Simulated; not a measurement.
This guess for CaPt2 is about to be relaxed.

```cif
data_structure
_symmetry_space_group_name_H-M 'P 1'
_symmetry_Int_Tables_number 1
_cell_length_a 3.2296
_cell_length_b 3.2296
_cell_length_c 7.9108
_cell_angle_alpha 90.000
_cell_angle_beta 90.000
_cell_angle_gamma 120.000
_cell_volume 71.46
loop_
_atom_site_label
_atom_site_type_symbol
_atom_site_fract_x
_atom_site_fract_y
_atom_site_fract_z
_atom_site_occupancy
Ca1 Ca 0.00000 0.00000 0.00000 1
Pt1 Pt 0.33333 0.66667 0.66667 1
Pt2 Pt 0.66667 0.33333 0.33333 1
```

The calculation used an electronic-structure code, DFT PBE, scalar-relativistic, plane waves, PAW. Cutoff 420 eV, Gaussian smearing, Γ-centred meshes. Cell and atoms relax first on a coarse mesh and then on a finer one. In between, the cell is made exact in the group found at 0.06 Å. In metals the finer mesh still leaves noise of several meV/atom or more. The steps can't lower the symmetry of their start. No spin polarisation.

A guess keeps its type if space group and coordination stay and the shape of the cell changes little (axis ratios within about 15 %, angles within 6°); the volume may change.

Problem. Does this structure survive the relaxation?

Solution. It keeps its type. The symmetry stays P-3m1 (No. 164). The volume per atom shrinks by 23.1 %, from 23.8 to 18.3 Å³. The shortest distance goes from 3.23 Å (Ca–Pt, Ca–Ca and Pt–Pt) to 2.89 Å (Ca–Pt). The ratio c/a of the conventional cell changes by a factor of 0.95. Counting neighbours within 15 % of an atom's shortest distance, the start has Ca 12, Pt 12 and the end Ca 12, Pt 12.

The last run used an 18×18×8 mesh (in the run's order of axes) for its 3-atom cell and Gaussian smearing of 0.10 eV. These runs have no spin–orbit coupling, which can matter for Pt. Symmetry constrained the relaxation, so the result can be a saddle point.

Wall-clock times with 3 atoms in the input, where recorded: PBE single point, 1.6 s; PBE cell relaxation (3 runs), 7.2 to 84 s each. They ran on one thread of Arm Neoverse V2. Launch command: `dft run input.yaml --threads 1 --pin off --max-ram 2048MiB --backend cpu --events-out ev --progress --plain --runs-dir out`. The times give a sense of scale, and aren't a controlled comparison. The hosts were shared, so the times are rough. The program was a development build.
